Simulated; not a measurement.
# A plane-wave run on BaBrF

The input, for the program (plane waves, PAW):

```yaml
crystal:
  lattice:
    - [4.428122, 0.0, 0.0]
    - [0.0, 4.428122, 0.0]
    - [0.0, 0.0, 7.281071]
  atoms:
    - { symbol: Ba, position: [0.25, 0.25, 0.2049] }
    - { symbol: Ba, position: [0.75, 0.75, 0.7951] }
    - { symbol: F, position: [0.75, 0.25, 0.0] }
    - { symbol: F, position: [0.25, 0.75, 0.0] }
    - { symbol: Br, position: [0.25, 0.25, 0.6472] }
    - { symbol: Br, position: [0.75, 0.75, 0.3528] }
  symmetry: { tolerance: 0.0003 }
kpoints:
  mp_grid: { grid: [6, 6, 4], shift: [0, 0, 0] }
  band_path:
    path:
      - [0.0, 0.0, 0.0]
      - [0.0, 0.5, 0.0]
      - [0.5, 0.5, 0.0]
      - [0.0, 0.0, 0.0]
      - [0.0, 0.0, 0.5]
      - [0.0, 0.5, 0.5]
      - [0.5, 0.5, 0.5]
      - [0.0, 0.0, 0.5]
      - [0.0, 0.5, 0.0]
      - [0.0, 0.5, 0.5]
      - [0.5, 0.5, 0.0]
    npoints: 6
magnetization:
  spin_polarized: false
scf:
  occupations: { method: fermi_dirac }
  lower_state_search: "off"
  max_iter: 200
hamiltonian:
  pseudopotentials: { kind: paw }
  xc: pbe
basis:
  ecutwfc: 420
  fft_grid_basis: typed
output:
  forces: true
  stress: true
  eigenvalues: true
  bader: true
  populations: true
  elf: true
  write_potential: true
  volumetric_format: npy
  dos:
    e_range: [-12, 8]
    de: 0.05
    projected: { site_lists: { Ba: [Ba], Br: [Br], F: [F] } }
checkpoint:
  read: saved_state
```

The saved state is an earlier solution for the same cell, perhaps on another mesh. 

Parts of the output:

```
SCF iter   1: F=—  Δρ=2.82e-4  dr2=9.71e-5
SCF iter   2: F=—  Δρ=1.54e-4  dr2=2.02e-5
SCF iter   3: F=—  Δρ=6.40e-5  dr2=6.45e-6
SCF iter   4: F=—  Δρ=1.50e-5  dr2=2.78e-7
SCF iter   5: F=-19095.1455 eV  Δρ=3.41e-6  dr2=1.14e-8
Free energy (F): -19095.1455 eV
Harris-Foulkes:  -19095.1455 eV  (|F-HF|=4.74e-8)
Internal energy: -19095.1455 eV  (E = F + TS)
E sigma→0 (E₀):  -19095.1455 eV
Fermi energy:    7.8834 eV
--- Per-component energies (eV) ---
  E_band       = -129.3000
  E_kinetic    = 1024.1967
  E_local      = -2371.9114  (includes V_loc(G=0)·N_el)
  E_nonlocal   = 401.6531
  E_hartree    = 866.9232
  E_xc         = -1030.6688
  E_vxc        = -690.5542  (∫ρ·V_xc dr)
  E_paw        = -15345.6498  (= ΣΔE_a)
  E_vpaw       = -226.5350  (= ΣTr[D̂ρ^β])
  E_aug_tail   = 0.0041  (compensation charges beyond the density's cutoff)
  E_ewald      = -2639.6927
  E_smearing   =  0.0000  (= −TS)
--- Forces (eV/Å), atoms counted from 1 ---
  atom   1  Ba     0.0000     0.0000    -0.5913
  atom   2  Ba     0.0000     0.0000     0.5913
  atom   3  F      0.0000     0.0000     0.0000
  atom   4  F      0.0000     0.0000     0.0000
  atom   5  Br     0.0000     0.0000     0.0004
  atom   6  Br     0.0000     0.0000    -0.0004
--- Stress (GPa, compression-positive) ---
        3.7151       0.0000       0.0000
        0.0000       3.7151       0.0000
        0.0000       0.0000       4.2109
  P = ⅓ Tr σ = 3.8803 GPa (38.803 kbar)
--- Löwdin populations: 6 sites ---
  site symbol       q [e]
     0     Ba      8.3208
     1     Ba      8.3208
     2      F      7.7843
     3      F      7.7843
     4     Br      7.6612
     5     Br      7.6612
  spilling = 0.0097 (of n_electrons = 48.0000)
--- Bader charges: 6 sites ---
  site symbol  charge [e]  shift [e]
     0     Ba      1.5850     0.0000
     1     Ba      1.5850     0.0000
     2      F     -0.8375     0.0000
     3      F     -0.8375     0.0000
     4     Br     -0.7475     0.0000
     5     Br     -0.7474     0.0000
```

Origin: a known structure type with other elements, at an estimated volume, so it need not be a known compound.

Cost: the run behind this (6 atoms in its input) took 35 s of wall time on one thread (processor not recorded). The program was a development build.
